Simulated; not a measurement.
`[F][SnH2][C](F)(F)F` + H₂O → `[OH][SnH2][F]` + `FC(F)F` at 400 K and 1 bar (formal hydrolysis of the Sn–C bond).

Computed with an electronic-structure code on PBE0-D4/def2-TZVP structures; ΔE is electronic, products minus reactants. CBS: MP2 limit from def2 TZ/QZ plus the TZ coupled-cluster correction, frozen cores. This one scheme is used for every species. Elements past krypton have def2 core potentials. For Sn outer-core shells are correlated without core-valence functions, which leaves a few kJ/mol of doubt a bond. Each species was taken in one conformer, which may not be the lowest.

```csv
species,CCSD(T)/CBS energy (Eh),H − E (kJ/mol),S (J/(mol·K))
`[F][SnH2][C](F)(F)F`,-652.45213,111.4,414.9
H₂O,-76.37941,69.8,198.6
`[OH][SnH2][F]`,-390.83308,99.9,332.9
`FC(F)F`,-338.02896,84.0,275.7
```

H − E and S are ideal-gas, rigid-rotor, harmonic terms from PBE0-D4/def2-TZVP, for one conformer and one mirror image of each species. 1 Eh = 2625.50 kJ/mol, R = 8.31446 J/(mol·K).

**Question.** By hand: ΔE, ΔH, ΔS and ΔG.

**Answer.** ΔE = (-390.83308) + (-338.02896) − (-652.45213) − (-76.37941) = -0.03050 Eh = -80.1 kJ/mol. Δ(H − E) = 99.9 + 84.0 − 111.4 − 69.8 = 2.7, so ΔH = -77.4 kJ/mol. ΔS = 332.9 + 275.7 − 414.9 − 198.6 = -4.9 J/(mol·K). ΔG = -77.4 − 400 × (-4.9)/1000 = -75.4 kJ/mol.

**Question.** By hand: the equilibrium constant, and the temperature at which ΔG would vanish if ΔH and ΔS stayed fixed.

**Answer.** log₁₀ K = −ΔG/(RT ln 10) = 9.8. ΔG = 0 at ΔH/ΔS = 15796 K, far beyond where these terms or the molecules hold.

The number of gas molecules stays the same, so ΔS is small and ΔH decides. A doubt of 5 kJ/mol in ΔE shifts log₁₀ K by 0.7 here. Other conformers and mirror images would add mixing entropy, several J/(mol·K) or more a flexible species. Modes under 60 cm⁻¹, often nearly free rotors, make the harmonic entropy too high. These are equilibria of isolated gas molecules and say nothing of rates. Largest T1 diagnostic: 0.014 (customary marks: 0.02 for closed shells, 0.045 for open ones).

Wall times of runs on species here (3 to 8 atoms): PBE0-D4/def2-TZVP relaxation (4 runs), 0.8 to 12 s each on 2 to 4 threads, plus one NVIDIA H100 GPU for one of the runs; PBE0-D4/def2-TZVP vibrational analysis (4 runs), 0.8 to 55 s each on 2 to 4 threads, plus one NVIDIA H100 GPU for one of the runs. They ran on AMD EPYC 7R13 or Arm Neoverse V2 (where recorded). Some hosts and some GPUs were shared with other jobs. The program was a development build.
